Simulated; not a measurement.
A crystal relaxed with r2SCAN in a plane-wave code has space group P3m1 (No. 156) and a = 3.203 Å, c = 10.466 Å.

```json
{"atom": "Xx", "site": "1b", "x": "0.3333", "y": "0.6667", "z": "0.0146"}
{"atom": "Xx", "site": "1b", "x": "0.3333", "y": "0.6667", "z": "0.4848"}
{"atom": "Xx", "site": "1c", "x": "0.6667", "y": "0.3333", "z": "0.2500"}
{"atom": "In", "site": "1c", "x": "0.6667", "y": "0.3333", "z": "0.7514"}
{"atom": "N", "site": "1b", "x": "0.3333", "y": "0.6667", "z": "0.1949"}
{"atom": "N", "site": "1b", "x": "0.3333", "y": "0.6667", "z": "0.6633"}
{"atom": "N", "site": "1c", "x": "0.6667", "y": "0.3333", "z": "0.4301"}
{"atom": "N", "site": "1c", "x": "0.6667", "y": "0.3333", "z": "0.9608"}
```

r2SCAN gives a direct gap of 1.84 eV at Γ. With HSE06 the gap is 2.60 eV and direct, at Γ. Meshes: r2SCAN 12×12×4, HSE06 6×6×2. r2SCAN's ε∞ is 4.8 along x and y, 5.1 along z.

Question: Which element is Xx?
A. Al
B. Ga
C. B
D. Tl

Answer: A. Xx is Al: Al3InN4 as one 8-atom ordering (P3m1) on the wurtzite lattice. Al is surrounded by 4 N at 1.89–1.93 Å; Al is surrounded by 4 N at 1.87–1.94 Å; Al is surrounded by 4 N at 1.89–1.94 Å; In is surrounded by 4 N at 2.07–2.19 Å; N is surrounded by 4 Al at 1.89–1.94 Å; N is surrounded by 1 Al at 1.87 Å and 3 In at 2.07 Å; N is surrounded by 3 Al at 1.93 Å and 1 In at 2.19 Å.

All values are calculated for a non-magnetic cell, which may be hypothetical.

Spin-orbit coupling is left out, which matters wherever the heavy atoms make up the band edges.

The meshes of the hybrids are coarse, so their gaps aren't converged to the digits shown.

Run times: 7 timed runs behind this (inputs of 8 atoms) needed 6 s to 2 min of wall time each (median 22 s), on 4 threads of AMD EPYC 7B13 (Zen 3). Among them: r2SCAN single point, 9.5 s; r2SCAN relaxation, 22 s; HSE06 single point, 54 s. Launch command: `dft run input.yaml --threads 4 --pin off --max-ram 6451MiB --backend cpu --events-out ev --progress --plain --runs-dir out`. Each time covers all that its run computed. The hosts were shared, and the program was a development build.
